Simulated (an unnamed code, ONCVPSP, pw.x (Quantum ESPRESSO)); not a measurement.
**pw.x on bcc Th: one setting changed**

Potential: optimised norm-conserving Vanderbilt (ONCV), ONCVPSP 4.0.1, PBE; core [Xe] 4f14 5d10, reference 6s2 6p6 6d2 7s2; waves: 6s+7s: rc 2.65 bohr, ncon 5, nbas 8, qcut 4.7 1/bohr, 2 projectors; 6p: rc 3.10 bohr, ncon 4, nbas 8, qcut 4.7 1/bohr, 2 projectors, debl 3 Ha; 6d: rc 3.20 bohr, ncon 4, nbas 8, qcut 2.6 1/bohr, 2 projectors, debl 1.6 Ha; f scattering state at 0.14 Ha: rc 3.35 bohr, ncon 4, nbas 7, qcut 3.2 1/bohr, 1 projector; local part: polynomial inside 1.80 bohr (lpopt 5, dvloc0 2 Ha); core correction: Teter function fitted to the true core (icmod 2), fcfact 0.3. In the f channel the program set the typed energies aside and used -0.140 Ha.

The reference run (k-mesh 12³, cutoffs 50/200 Ry, Fermi–Dirac 0.01 Ry, mixing_beta 0.4, conv_thr 1e-9, no spin) gives -0.64 GPa at 32.879 Å³/atom, where all-electron LAPW gives -0.33 GPa. This run, with its own iteration cap, changes degauss to 0.002.

```
&control
  calculation='scf', prefix='x', pseudo_dir='./', outdir='./tmp', tstress=.true., disk_io='none'
/
&system
  ibrav=0, nat=1, ntyp=1, ecutwfc=50, ecutrho=200, nbnd=14,
  occupations='smearing', smearing='fd', degauss=0.002
/
&electrons
  conv_thr=1e-09, mixing_beta=0.4, electron_maxstep=60
/
ATOMIC_SPECIES
Th 1.0 Th.UPF
CELL_PARAMETERS angstrom
  -2.01814734 2.01814734 2.01814734
  2.01814734 -2.01814734 2.01814734
  2.01814734 2.01814734 -2.01814734
ATOMIC_POSITIONS crystal
Th 0.0000 0.0000 0.0000
K_POINTS automatic
12 12 12 0 0 0
```

```bash
pw.x < Th.scf.in > Th.scf.out
```

**Question.** How does the run end?

**Answer.** It converges in 9 iterations; the free energy moves by +53.3 meV/atom and the pressure by -0.39 GPa. In a metal, with Fermi–Dirac smearing, F lies below its zero-width value by a term in the square of the width.

```
Message from routine setup:
     using ibrav=0 with symmetry is DISCOURAGED, use correct ibrav instead
     lattice parameter (alat)  =       6.6056  a.u.
     unit-cell volume          =     221.8785 (a.u.)^3
     number of electrons       =        12.00
     number of Kohn-Sham states=           14
     kinetic-energy cutoff     =      50.0000  Ry
     charge density cutoff     =     200.0000  Ry
     scf convergence threshold =      1.0E-09
     Exchange-correlation= PBE
     number of k points=    72  Fermi-Dirac smearing, width (Ry)=  0.0020
     iteration #  1     ecut=    50.00 Ry     beta= 0.40
     total energy              =     -87.12937978 Ry
     estimated scf accuracy    <       0.00427173 Ry
     iteration #  2     ecut=    50.00 Ry     beta= 0.40
     total energy              =     -87.12959120 Ry
     estimated scf accuracy    <       0.00070505 Ry
     iteration #  3     ecut=    50.00 Ry     beta= 0.40
     total energy              =     -87.12975888 Ry
     estimated scf accuracy    <       0.00005744 Ry
     [... 3 iterations left out ...]
     iteration #  7     ecut=    50.00 Ry     beta= 0.40
     total energy              =     -87.12976615 Ry
     estimated scf accuracy    <       0.00000016 Ry
     iteration #  8     ecut=    50.00 Ry     beta= 0.40
     total energy              =     -87.12976616 Ry
     estimated scf accuracy    <       0.00000008 Ry
     iteration #  9     ecut=    50.00 Ry     beta= 0.40
     the Fermi energy is    14.9835 ev
!    total energy              =     -87.12976616 Ry
     estimated scf accuracy    <          9.4E-10 Ry
     smearing contrib. (-TS)   =      -0.00035014 Ry
     The total energy is F=E-TS. E is the sum of the following terms:
     one-electron contribution =       0.86258140 Ry
     hartree contribution      =       6.23515390 Ry
     xc contribution           =     -25.52178246 Ry
     ewald contribution        =     -68.70536886 Ry
     convergence has been achieved in   9 iterations
          total   stress  (Ry/bohr**3)                   (kbar)     P=      -10.34
     Message from routine punch:
     Nothing written, as per user request (disk_io='none')
```

The run took about 19 s on one core of a shared host (Intel(R) Xeon(R) 6975P-C, 192 threads, 756 GiB, load 146).

The version of Quantum ESPRESSO was 7.5.
